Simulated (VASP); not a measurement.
CuO: optical spectrum with PBE

Crystal: CuO.

```
Cu O
1.0
     2.83633    0.00000    0.00000
    -1.41816    2.45633    0.00000
     0.00000    0.00000    2.76811
Cu O
1 1
Direct
  0.00000 0.00000 0.00000
  0.66667 0.33333 0.50000
```

Measurements of this composition are mostly on another form, of space group No. 15.

| Item | Value |
| --- | --- |
| Program | VASP 6.6.1 |
| Task | optical spectrum |
| Functional | PBE |
| Potentials or basis | VASP PAW PBE potentials, release 64 (Cu, O) |
| Cutoff | 520 eV |
| k mesh | 11 × 11 × 10 |
| Occupations | gaussian, width 0.02 eV |
| Spin | no spin polarisation |
| Further INCAR settings | ALGO = Fast; EDIFF = 1e-06; NBANDS = 56 |

```yaml
Pressure: -0.4 GPa
Band_gap_on_the_k_mesh: none (metal or under the smearing width)
```

Stress tensor (GPa, compression positive):
```
 3.10  0.00  0.00
 0.00  3.10  0.00
 0.00  0.00 -7.27
```

Levels at points of the mesh, in eV from the Fermi level:
```tsv
k point	band 5	band 6	band 7	band 8	band 9	band 10	band 11	band 12	band 13	band 14
(0.00, 0.00, 0.00)	-2.60	-1.73	-1.73	-0.12	-0.12	1.11	15.18	16.69	16.69	18.68
(0.00, 0.00, 0.50)	-2.19	-2.19	-1.51	-0.18	-0.18	7.16	7.65	21.05	21.05	22.43
```

Dielectric function (mean over the directions given):
```tsv
energy (eV)	real part	imaginary part
0.28	21.58	0.99
0.76	23.26	17.08
1.25	13.65	19.67
1.73	0.28	18.63
2.29	-3.04	4.17
2.77	-0.42	2.22
3.26	2.69	1.84
3.75	3.13	3.25
4.30	3.05	3.65
4.79	2.33	3.29
5.27	2.61	2.24
5.83	3.16	2.22
6.31	4.39	2.68
6.80	3.55	5.23
7.28	1.62	4.89
7.84	0.45	3.18
8.32	0.92	2.28
8.81	1.07	1.98
9.36	1.66	2.55
9.85	1.78	1.94
10.34	1.60	2.28
10.82	2.51	2.42
11.38	1.95	4.13
11.86	0.41	2.75
12.35	0.78	2.03
12.90	0.81	1.84
13.39	1.22	1.97
13.87	1.00	1.68
14.36	0.68	2.42
14.91	0.76	2.05
15.40	0.74	2.03
15.89	0.93	2.13
16.44	0.50	2.02
16.93	0.89	2.07
17.41	0.77	1.80
17.90	0.74	2.08
18.45	0.35	2.22
18.94	-0.11	1.71
19.42	0.09	1.67
19.98	-0.18	1.28
```

Run time: 42 s on 1 thread of Intel(R) Xeon(R) 6975P-C (Granite Rapids), with other jobs on the host, peak memory 0.23 GiB.

Caveat: spectra need much finer meshes, so this one isn't converged; independent-particle spectra lack excitons; the intraband (Drude) part of a metal's response may be missing; an odd number of electrons without spin polarisation forces a metal; a magnetic or distorted state may lie lower; the run has no spin polarisation; semilocal functionals often make such compounds metallic where correlation or magnetic order opens a gap, which also shifts bond lengths. With open d or f shells a metallic result of PBE can be an artefact of self-interaction; +U or a hybrid may open a gap.
